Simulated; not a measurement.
**Run, K₂Zn₂Sb₂As**

The input, for the program (plane waves, PAW):

```yaml
crystal:
  lattice:
    - [4.721678, -0.054055, -0.056892]
    - [-2.407652, 4.155903, 0.029426]
    - [-0.131579, 0.002618, 11.016263]
  atoms:
    - { symbol: K, position: [0.922117, 0.98924, 0.014904] }
    - { symbol: K, position: [0.976928, 0.017243, 0.467207] }
    - { symbol: Zn, position: [0.297382, 0.633086, 0.741243] }
    - { symbol: Zn, position: [0.662472, 0.353619, 0.275965] }
    - { symbol: Sb, position: [0.33574, 0.657811, 0.255509] }
    - { symbol: Sb, position: [0.629777, 0.367004, 0.733519] }
    - { symbol: As, position: [0.122979, 0.034029, 0.252715] }
kpoints:
  mp_grid: { grid: [5, 4, 2], shift: [0.5, 0.5, 0.5] }
magnetization:
  spin_polarized: false
scf:
  occupations: { method: fermi_dirac }
  lower_state_search: "off"
  max_iter: 200
hamiltonian:
  pseudopotentials: { kind: paw }
  xc:
    exchange: { pbe: { weight: 1.0, kappa: 0.901, mu: 0.1481 } }
    correlation: lda
basis:
  ecutwfc: 420
  fft_grid_basis: typed
output:
  forces: true
  stress: true
  eigenvalues: true
  bader: true
  populations: true
  elf: true
  write_potential: true
  volumetric_format: npy
  dos:
    e_range: [-12, 8]
    de: 0.05
    projected: { site_lists: { As: [As], K: [K], Sb: [Sb], Zn: [Zn] } }
checkpoint:
  read: saved_state
```

The saved state is an earlier solution for the same cell, perhaps on another mesh. 

Parts of the output:

```
Pseudopotentials: kind: paw
Pseudopotential: K, paw, valence charge 9, recommended cutoff 420 eV (normal), K.paw
Pseudopotential: Zn, paw, valence charge 12, recommended cutoff 420 eV (normal), Zn.paw
Pseudopotential: Sb, paw, valence charge 15, recommended cutoff 420 eV (normal), Sb.paw
Pseudopotential: As, paw, valence charge 15, recommended cutoff 420 eV (normal), As.paw
Functional definition: unnamed
  exchange = pbe_x(kappa = 0.901, mu = 0.1481)
  correlation = pw_c
Crystal: 7 atoms, lattice volume = 214.706 Å³
Basis set: ecut = 420 eV, 4163 PW (Γ), exchange–correlation on 64×72×150 points (8 copies of the dense FFT grid, shifted against one another)
Bands: 53, of which v1, the nominal top of the filled ones, is band 44 counted from 1 (43 counted from 0)
Symmetry: 1 space group operations
Space group: P1 (ITA 1), of the structure as read, at distance tolerance 6.0e-5 Å
k-points: 20 of 40 (time reversal used)
Initial density: read from a saved state, or passed on in memory by an earlier SCF of this step, an earlier step, the calling program or the single point that the run made first
Functional: x = pbe(κ = 0.901, μ = 0.1481), c = lda
Free energy (F): -27537.7268 eV
Harris-Foulkes:  -27537.7268 eV  (|F-HF|=1.67e-8)
Internal energy: -27537.6127 eV  (E = F + TS)
E sigma→0 (E₀):  -27537.6698 eV
Entropy (-TS):   -0.1141 eV (-16.297 meV/atom)
Fermi energy:    6.5350 eV
--- Forces (eV/Å), atoms counted from 1 ---
  atom   1  K     -0.4647    -0.0624    -2.0967
  atom   2  K     -1.0246    -0.1177     4.6034
  atom   3  Zn    -1.0773     0.9327     0.0203
  atom   4  Zn     2.5548     1.0517     0.2479
  atom   5  Sb     0.4034    -0.1990    -0.2096
  atom   6  Sb     1.0817    -0.9365     0.0862
  atom   7  As    -1.4733    -0.6688    -2.6515
--- Stress (GPa, compression-positive) ---
       12.4777      -3.0924      -0.4504
       -3.0924      11.5277       0.2885
       -0.4504       0.2885      10.8731
  P = ⅓ Tr σ = 11.6262 GPa (116.262 kbar)
--- Löwdin populations: 7 sites ---
  site symbol       q [e]
     0      K      8.3303
     1      K      8.3269
     2     Zn     11.0292
     3     Zn     11.0370
     4     Sb     15.5018
     5     Sb     16.2622
     6     As     15.8423
  spilling = 0.0077 (of n_electrons = 87.0000)
```

Origin: a cell with a point defect, so it need not be a known compound. Caveats: many states at the Fermi level without spin polarisation, so a magnetic state may lie lower; the k mesh is coarse if the cell is a metal; atoms or cell far from equilibrium; forces of this functional can be a tenth off on these datasets.

Time and hardware: the run behind this (7 atoms in its input) took 2 min of wall time on one thread (processor not recorded). The program was a development build.
